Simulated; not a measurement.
**Is this AlGa3P4 stable against decomposition?**

Level of theory: DFT PBE, scalar-relativistic, plane waves, PAW. Settings: cutoff 420 eV, Γ-centred meshes spaced at most about 0.3 Å⁻¹ (2π included), Gaussian smearing. No spin polarisation.

The zero of energy is the elements' standard structures at the same level; no fitted shifts are applied. The references include black phosphorus.

These are static total energies at zero pressure. The reference form of P is held partly by dispersion forces, which this level lacks.

The competitors are the elements and 5 reference phases of this chemical system (from databases or known types: Al3Ga, AlGa3, AlGaP2, AlP, GaP), relaxed at the same level; other known phases may be missing.

The candidate was reached from: Al and Ga ordered on zinc blende sites.

```
CELL_PARAMETERS angstrom
-2.75363 2.75363 5.50708
2.75363 -2.75363 5.50708
2.75363 2.75363 -5.50708
ATOMIC_POSITIONS crystal
Al 0.50000 0.50000 0.00000
Ga 0.00000 0.00000 0.00000
Ga 0.25000 0.75000 0.50000
Ga 0.75000 0.25000 0.50000
P 0.12565 0.12565 0.50078
P 0.37513 0.87435 0.00000
P 0.62487 0.62487 0.49922
P 0.87435 0.37513 0.00000
```

The lowest competing mixture at this composition:

| phase | space group | source | share of atoms | ΔE_f (eV/atom) |
| --- | --- | --- | --- | --- |
| AlP | F-43m (No. 216) | Materials Project | 0.2500 | -0.633 |
| GaP | F-43m (No. 216) | Materials Project | 0.7500 | -0.432 |

Question: What are the hull's energy here, the candidate's formation energy and its margin?

Answer: The hull lies at -0.482 eV/atom, the weighted sum of the last column. The candidate has -0.481 eV/atom, which is level with it within the noise. The candidate matches no cell in the subsets of the Crystallography Open Database and the Materials Project at hand.
